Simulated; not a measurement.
Method: DFT PBE, scalar-relativistic, plane waves, PAW. Settings: cutoff 420 eV, Γ-centred meshes spaced at most about 0.3 Å⁻¹, and about 0.25 Å⁻¹ or finer for metals (2π included), Gaussian smearing. No spin polarisation in the final relaxations.

Temperature and zero-point effects are left out. All come from trial cells, and lower structures may exist.

Problem. Order these relaxed structures of Hf4Cl by energy, lowest first, with the energy over the lowest of them.
A.

```
Hf Cl
1.0
    -3.04236    3.04236    3.04236
     3.04236   -3.04236    3.04236
     3.04236    3.04236   -3.04236
Hf Cl
4 1
Direct
  0.00000 0.00000 0.50000
  0.50000 0.00000 0.00000
  0.50000 0.50000 0.50000
  0.00000 0.50000 0.00000
  0.00000 0.00000 0.00000
```

B.

```
Hf Cl
1.0
    -1.95278    1.95278    8.15089
     1.95278   -1.95278    8.15089
     1.95278    1.95278   -8.15089
Hf Cl
4 1
Cartesian
  0.0000 0.0000 6.3997
  0.0000 0.0000 9.9021
  0.0000 1.9528 4.0754
  1.9528 0.0000 4.0754
  0.0000 0.0000 0.0000
```

C.

```
Hf Cl
1.0
     5.70842    0.00000    0.00000
    -2.85421    4.94363    0.00000
     0.00000    0.00000    4.53926
Hf Cl
4 1
Direct
  0.50000 0.00000 0.00000
  0.00000 0.50000 0.00000
  0.50000 0.50000 0.00000
  0.00000 0.00000 0.50000
  0.00000 0.00000 0.00000
```

D.

```
Hf Cl
1.0
     4.76360    0.00000    0.00000
     0.00000    4.76360    0.00000
     0.00000    0.00000    4.76360
Hf Cl
4 1
Cartesian
  2.3818 0.0000 0.0000
  0.0000 2.3818 0.0000
  0.0000 0.0000 2.3818
  2.3818 2.3818 2.3818
  0.0000 0.0000 0.0000
```

Solution. D (0 meV/atom), B (517 meV/atom), A (566 meV/atom), C (868 meV/atom). Forms: D Pm-3m; B I4/mmm; A Im-3m; C P6/mmm. Counting Hf atoms around Cl (those within 1.25 times the shortest such distance or 1.15 times the sum of covalent radii; a plus sign parts nearer from farther groups; the shortest distance is added where it is long for a bond): D has Cl 6; B has Cl 8 from 3.3 Å; A has Cl 8; C has Cl 2+6.

Spin–orbit coupling, which can matter for Hf, is left out. A magnetic state wasn't ruled out in cells without spin, among them I4/mmm, Im-3m, P6/mmm. Cells relaxed within their symmetry can be saddle points. Some types were kept out of the candidates beforehand, so the set may lack a known form.

Cost: 4 of the runs behind this (PBE cell relaxation; inputs of 5 atoms) needed 2 to 17 min of wall time each, on one thread of AMD EPYC 7571. Launch command: `dft run input.yaml --threads 1 --pin off --max-ram 2560MiB --backend cpu --events-out ev --progress --plain --runs-dir out`. The hosts were shared, so the times are rough. The program was a development build.
